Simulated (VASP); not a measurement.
# H₂S: intrinsic reaction coordinate

H₂S, molecule in box, 3 atoms in the cell. PBE, intrinsic reaction coordinate; PAW potentials S, H (PBE set).

Path: H2S through the linear form.

## Input

INCAR.step1:
```
SYSTEM = H2S
PREC = Normal
ENCUT = 300
EDIFF = 1E-7
ISMEAR = 0
SIGMA = 0.01
ISYM = 0
LREAL = .False.
LASPH = .True.
NELM = 100
ALGO = Normal
LWAVE = .False.
LCHARG = .False.
IBRION = 2
NSW = 100
ISIF = 2
EDIFFG = -0.005
POTIM = 0.5
```

INCAR.step2, as INCAR.step1 but for:
```
- IBRION = 2
- NSW = 100
- ISIF = 2
- EDIFFG = -0.005
- POTIM = 0.5
+ IBRION = 5
+ NFREE = 2
+ POTIM = 0.015
+ NSW = 1
```

INCAR.step3, as INCAR.step2 but for:
```
- EDIFF = 1E-7
- IBRION = 5
- NFREE = 2
- POTIM = 0.015
- NSW = 1
+ EDIFF = 1E-8
+ IBRION = 44
+ NSW = 600
+ EDIFFG = -0.005
```

INCAR.step4:
```
SYSTEM = H2S
PREC = Normal
ENCUT = 300
EDIFF = 1E-7
ISMEAR = 0
SIGMA = 0.01
ISYM = 0
LREAL = .False.
LASPH = .True.
NELM = 100
ALGO = Normal
LWAVE = .False.
LCHARG = .False.
IBRION = 40
IRC_DIRECTION = -1
IRC_STOP = 8
IRC_VNORM0 = 0.002
NSW = 900
ISIF = 2
```

INCAR.step5, as INCAR.step4 but for:
```
- IRC_DIRECTION = -1
+ IRC_DIRECTION = 1
```

KPOINTS:
```
k-points
0
Gamma
  1 1 1
```

POSCAR.step1:
```
H2S
1.0
    9.0000000000      0.0000000000      0.0000000000
    0.0000000000      6.5000000000      0.0000000000
    0.0000000000      0.0000000000      9.0000000000
S H
1 2
Direct
    0.5000000000      0.5000000000      0.4305341630
    0.6079009701      0.5000000000      0.5347329185
    0.3920990299      0.5000000000      0.5347329185
```

POSCAR.step2:
```
H2S
1.0
    9.0000000000      0.0000000000      0.0000000000
    0.0000000000      6.5000000000      0.0000000000
    0.0000000000      0.0000000000      9.0000000000
S H
1 2
Direct
    0.5000000000      0.5000000000      0.5000000000
    0.6500000000      0.5000000000      0.5000000000
    0.3500000000      0.5000000000      0.5000000000
```

POSCAR.step3:
```
H2S
1.0
    9.0000000000      0.0000000000      0.0000000000
    0.0000000000      6.5000000000      0.0000000000
    0.0000000000      0.0000000000      9.0000000000
S H
1 2
Direct
    0.5000000000      0.5000000000      0.5000000000
    0.6500000000      0.5000000000      0.5000000000
    0.3500000000      0.5000000000      0.5000000000

    0.0000000000     -0.0442833108      0.0000043822
   -0.0000010298      0.7063992130     -0.0000731131
    0.0000010298      0.7064270166     -0.0000720833
```

POSCAR.step4:
```
H2S                                     
   1.00000000000000     
     9.0000000000000000    0.0000000000000000    0.0000000000000000
     0.0000000000000000    6.5000000000000000    0.0000000000000000
     0.0000000000000000    0.0000000000000000    9.0000000000000000
  S               H             
     1     2
Direct
     0.5000000136111078    0.5000195996840399    0.5000000022343379
     0.6472902421650989    0.4999902044662705    0.4999999967868684
     0.3527097442237933    0.4999902046657597    0.5000000009781386
 
 -0.36104940E-05 -0.81662816E+00  0.83681264E-04
 -0.17361859E-02  0.40811332E+00 -0.41830656E-04
  0.17397964E-02  0.40811262E+00 -0.41809222E-04
```

Commands (each step's output is kept before the next begins):
```
cat potpaw_PBE.64/S/POTCAR potpaw_PBE.64/H/POTCAR > POTCAR
cp INCAR.step1 INCAR
cp POSCAR.step1 POSCAR
mpirun -np 2 vasp_gam > vasp.out
cp INCAR.step2 INCAR
cp POSCAR.step2 POSCAR
mpirun -np 2 vasp_gam > vasp.out
# the block under the positions in POSCAR is the starting axis: the most unstable mode of the Hessian, divided by the root of the mass
cp INCAR.step3 INCAR
cp POSCAR.step3 POSCAR
mpirun -np 2 vasp_gam > vasp.out
# POSCAR is the CONTCAR of the converged dimer run, with its unstable direction
cp INCAR.step4 INCAR
cp POSCAR.step4 POSCAR
mpirun -np 2 vasp_gam > vasp.out
# POSCAR is the CONTCAR of the converged dimer run, with its unstable direction
cp INCAR.step5 INCAR
mpirun -np 2 vasp_gam > vasp.out
```

## Result

- Barrier from the relaxed minimum (eV): 2.892

Energy along the reaction coordinate:

| Coordinate (Å) | Energy from the saddle (eV) |
|---|---|
| -1.392 | -2.919 |
| -1.202 | -2.829 |
| -1.014 | -2.566 |
| -0.887 | -2.298 |
| -0.765 | -1.984 |
| -0.648 | -1.632 |
| -0.493 | -1.127 |
| -0.377 | -0.743 |
| -0.256 | -0.385 |
| -0.122 | -0.100 |
| 0.128 | -0.109 |
| 0.261 | -0.396 |
| 0.381 | -0.755 |
| 0.497 | -1.140 |
| 0.652 | -1.644 |
| 0.770 | -1.995 |
| 0.891 | -2.308 |
| 1.019 | -2.574 |
| 1.208 | -2.834 |
| 1.391 | -2.919 |

VASP 6.6.1 took 1032 s on 2 cores (AMD EPYC 9R45 (Zen 5)), a shared host.
